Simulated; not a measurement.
The cell is Cd₂TeSe as one 4-atom ordering (R3m) on the zincblende lattice; cell and atoms were relaxed with r2SCAN. It is trigonal, R3m (No. 160); a = 4.491 Å, c = 21.990 Å in the conventional setting, 32.00 Å³ an atom. Se has 4 Cd at 2.65–2.71 Å; Te has 4 Cd at 2.80–2.84 Å; Cd has 3 Se at 2.71 Å and 1 Te at 2.84 Å; Cd has 1 Se at 2.65 Å and 3 Te at 2.80 Å.

3 runs of a PAW code on this cell differ in the functional (and in the settings that go with it). Levels are in eV from each run's valence top; v1 is the last filled band, c1 the first empty one.

Run A, mean stress 0.0 GPa (compression positive):
```
point     v5     v3     v1    c1    c2    c3
    Γ  -1.17  -0.30   0.00  0.64  2.56  5.50
    T  -2.82  -1.07  -0.16  1.83  2.86  5.25
   H₂  -4.12  -2.37  -1.41  3.55  3.76  4.76
    L  -4.01  -2.07  -1.15  3.23  3.64  4.65
   S₀  -4.11  -2.34  -1.43  3.51  4.01  4.77
    F  -4.28  -2.04  -0.83  2.19  3.04  3.28
```

Run B, mean stress +0.1 GPa (compression positive):
```
point     v5     v3     v1    c1    c2    c3
    Γ  -1.27  -0.29   0.00  1.65  3.65  6.62
    T  -3.03  -1.16  -0.17  2.95  3.95  6.46
   H₂  -4.43  -2.55  -1.49  4.70  4.93  6.03
    L  -4.33  -2.20  -1.24  4.41  4.78  5.88
   S₀  -4.42  -2.53  -1.51  4.65  5.25  5.98
    F  -4.62  -2.19  -0.89  3.28  4.11  4.46
```

Run C, mean stress +1.2 GPa (compression positive):
```
point     v5     v3     v1    c1    c2    c3
    Γ  -1.13  -0.29   0.00  0.20  2.10  5.04
    T  -2.82  -1.03  -0.16  1.43  2.39  4.88
   H₂  -4.09  -2.32  -1.38  3.18  3.36  4.43
    L  -3.98  -2.04  -1.13  2.87  3.25  4.33
   S₀  -4.08  -2.30  -1.39  3.15  3.58  4.47
    F  -4.24  -1.99  -0.81  1.78  2.75  2.94
```

Problem. Match the runs to PBE, r2SCAN, PBE0.

Solution. A is r2SCAN, B is PBE0, C is PBE. In order of the gap: PBE 0.20, r2SCAN 0.64, PBE0 1.65 eV.

Values at 0 K without nuclear motion; spin polarisation is off, and the phase may be a hypothetical one.

Spin-orbit coupling is left out, which matters wherever the heavy atoms make up the band edges.

The program warns that its thresholds are loose for a hybrid's stress.

Wall times with 4 atoms in the input: PBE band structure, 20 s; r2SCAN single point, 23 s; PBE relaxation, 53 s; r2SCAN relaxation, 66 s; PBE0 single point, 4.6 min. They ran on 2 threads of Arm Neoverse V1. Launch command: `dft run input.yaml --threads 2 --pin off --max-ram 2211MiB --backend cpu --events-out ev --progress --plain --runs-dir out`. The times give a sense of scale, and aren't a controlled comparison. The hosts were shared, and the program was a development build.
